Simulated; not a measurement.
Input

```yaml
crystal:
  lattice:
    - [-1.8361514873, 1.8360033584, 1.2679062376]
    - [1.8360033584, -1.8361514873, 1.2679062376]
    - [3.0253078843, 3.0253078843, -1.2681775361]
  atoms:
    - { symbol: Mo, position: [0.9999662344, 3.37656e-05, 0.0] }
    - { symbol: Mo, position: [0.7500337656, 0.2499662344, 0.5] }
hamiltonian:
  xc: lda
  pseudopotentials:
    kind: paw
    paw:
      Mo: "pseudopotentials/Mo.paw"
basis:
  ecutwfc: 420
  fft_grid_basis: typed
kpoints:
  mp_grid: { grid: [16, 16, 8], shift: [0, 0, 0] }
magnetization:
  spin_polarized: false
scf:
  occupations: { method: fermi_dirac, width: 0.1 }
  lower_state_search: "off"
output:
  stress: true
```

Terminal output

```
Warning: the record states the generating functional pbe (its physics header spells it `PBE`), which answers neither for hamiltonian.xc's functional nor for the lda family's — results may be inconsistent (PPs are generated against a specific XC)
Engine: dft, aarch64-unknown-linux-gnu
Pseudopotentials: kind: paw
Pseudopotential: Mo, paw, valence charge 14, recommended cutoff 420 eV (normal) 
Functional definition: SPW92
  exchange = slater_x
  correlation = pw_c
Crystal: 2 atoms, lattice volume = 28.171 Å³
Basis set: ecut = 420 eV, 551 PW (Γ)
Bands: 18, of which v1, the nominal top of the filled ones, is band 14 counted from 1 (13 counted from 0)
Symmetry: 4 space group operations
Space group: C2/c (ITA 15), of the structure as read, at distance tolerance 3.0e-5 Å
k-points: 554 of 2048
Non-local potential: Mo, projectors of the file, l = 0: 3, l = 1: 2, l = 2: 2, l = 3: 1
PAW form: soft (Blöchl's): semilocal exchange-correlation on the pseudo side does not see the compensation charge
PAW frozen core: Mo, regenerated for the run's functional, and the local potential with it (the file was generated under x = pbe(κ = 0.804, μ = 0.2195149727645171), c = pbe(β = 0.06672455060314922))
PAW one-centre angular grid: Mo, 590 points (default); XC on 64 Gauss nodes
Initial density: superposition of atomic densities (neutral atoms: chi_scale 0, normalization atom), corrected by the library's trained network
Initial wavefunctions: pseudopotential atomic-orbital guess
Functional: x = slater, c = lda
SCF iter   1: F=—  HF=-9685.079313 eV  |F-HF|=—  |Δ(HF+E_count)|=         —  Δρ=7.96e-3  dr2=4.94e-3  ethr=1.77e-3  ⟨swp⟩=5.1  Hψ=45485  notcnv=0
SCF iter   2: F=—  HF=-9685.078434 eV  |F-HF|=—  |Δ(HF+E_count)|=   8.79e-4  Δρ=4.50e-3  dr2=1.68e-3  ethr=1.76e-5  ⟨swp⟩=1.2  Hψ=14654  notcnv=0
SCF iter   3: F=—  HF=-9685.078241 eV  |F-HF|=—  |Δ(HF+E_count)|=   1.93e-4  Δρ=5.62e-4  dr2=6.48e-5  ethr=6.01e-6  ⟨swp⟩=2.2  Hψ=17860  notcnv=0
SCF iter   4: F=—  HF=-9685.078214 eV  |F-HF|=—  |Δ(HF+E_count)|=   2.67e-5  Δρ=1.29e-4  dr2=1.87e-6  ethr=2.31e-7  ⟨swp⟩=2.0  Hψ=16581  notcnv=0
SCF iter   5: F=—  HF=-9685.078214 eV  |F-HF|=—  |Δ(HF+E_count)|=   1.58e-7  Δρ=3.07e-5  dr2=1.55e-7  ethr=6.68e-9  ⟨swp⟩=2.2  Hψ=16680  notcnv=0
SCF iter   6: F=-9685.078214 eV  HF=-9685.078214 eV  |F-HF|=3.82e-9  |Δ(HF+E_count)|=   6.95e-8  Δρ=5.89e-6  dr2=4.57e-9  ethr=3.57e-10  ⟨swp⟩=4.0  Hψ=34235  notcnv=0
SCF 1 converged in 6 iterations: F = -9685.078214 eV  dr2 = 4.57e-9
SCF converged after 6 iterations
Free energy (F): -9685.078214 eV
Harris-Foulkes:  -9685.078214 eV  (|F-HF|=3.82e-9)
Internal energy: -9685.032626 eV  (E = F + TS)
E sigma→0 (E₀):  -9685.055420 eV
Entropy (-TS):   -0.045588 eV (-22.794 meV/atom)
Fermi energy:    23.314027 eV
--- Per-component energies (eV) ---
  E_band       = -43.764774
  E_kinetic    = 894.618857
  E_local      = -1446.305190  (includes V_loc(G=0)·N_el)
  E_nonlocal   = 298.548284
  E_hartree    = 484.412342
  E_xc         = -368.570532
  E_vxc        = -462.220359  (∫ρ·V_xc dr)
  E_paw        = -6180.528485  (= ΣΔE_a)
  E_vpaw       = -297.228635  (= ΣTr[D̂ρ^β])
  E_aug_tail   = 0.000058  (compensation charges beyond the density's cutoff)
  E_ewald      = -3368.153593
  E_core_change = 0.945632  (= ΣΔE_core)
  E_smearing   = -0.045588  (= −TS)
  E_closure    = -0.000000  (closes the sum)
  Σ components = -9685.078214   (vs F -9685.078214, Δ=0.00e0)
--- Stress (GPa, compression-positive) ---
       26.929892       1.264050      -0.015703
        1.264050      26.929892      -0.015703
       -0.015703      -0.015703      27.093563
  P = ⅓ Tr σ = 26.9844 GPa (269.844 kbar)
```

The run behind this (2 atoms in its input) took 5.9 s of wall time on 2 threads (processor not recorded). The program was a development build.
